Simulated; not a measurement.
Theory: DFT PBE, scalar-relativistic, plane waves, PAW. Settings: cutoff 420 eV, Γ-centred meshes spaced at most about 0.3 Å⁻¹, and about 0.25 Å⁻¹ or finer for metals (2π included), Gaussian smearing. No spin polarisation.

These are static total energies at zero pressure.

Problem. Order these relaxed structures of Ga2GeO2 by energy, lowest first, with the energy over the lowest of them.
A.

```
Ga Ge O
1.0
     5.62631    0.00000    0.00000
     0.00000    5.62631    0.00000
     0.00000    0.00000    4.52873
Ga Ge O
4 2 4
Cartesian
  2.8132 1.3016 0.0000
  2.8132 4.3247 0.0000
  4.3247 2.8132 2.2644
  1.3016 2.8132 2.2644
  0.0000 0.0000 3.3965
  0.0000 0.0000 1.1322
  1.5192 2.8132 0.0000
  4.1071 2.8132 0.0000
  2.8132 1.5192 2.2644
  2.8132 4.1071 2.2644
```

B.

```
Ga Ge O
1.0
     3.10293    0.00000    0.00000
    -1.55146    2.68722    0.00000
     0.00000    0.00000    8.98790
Ga Ge O
2 1 2
Direct
  0.66667 0.33333 0.25105
  0.33333 0.66667 0.74895
  0.00000 0.00000 0.00000
  0.66667 0.33333 0.66729
  0.33333 0.66667 0.33271
```

Solution. B (0 meV/atom), A (290 meV/atom). Forms: B P-3m1; A P4_2/mmc. A holds Ge–Ge chains (shortest 2.26 Å); in B the shortest Ge–Ge distance is 3.10 Å. Both come from invented guesses.

No dispersion correction is applied, so the spacing and binding between layers, chains or molecules are poorly described (P-3m1), and this can change margins and order among such cells. Cells relaxed within their symmetry can be saddle points. Some types were kept out of the candidates beforehand, so the set may lack a known form.
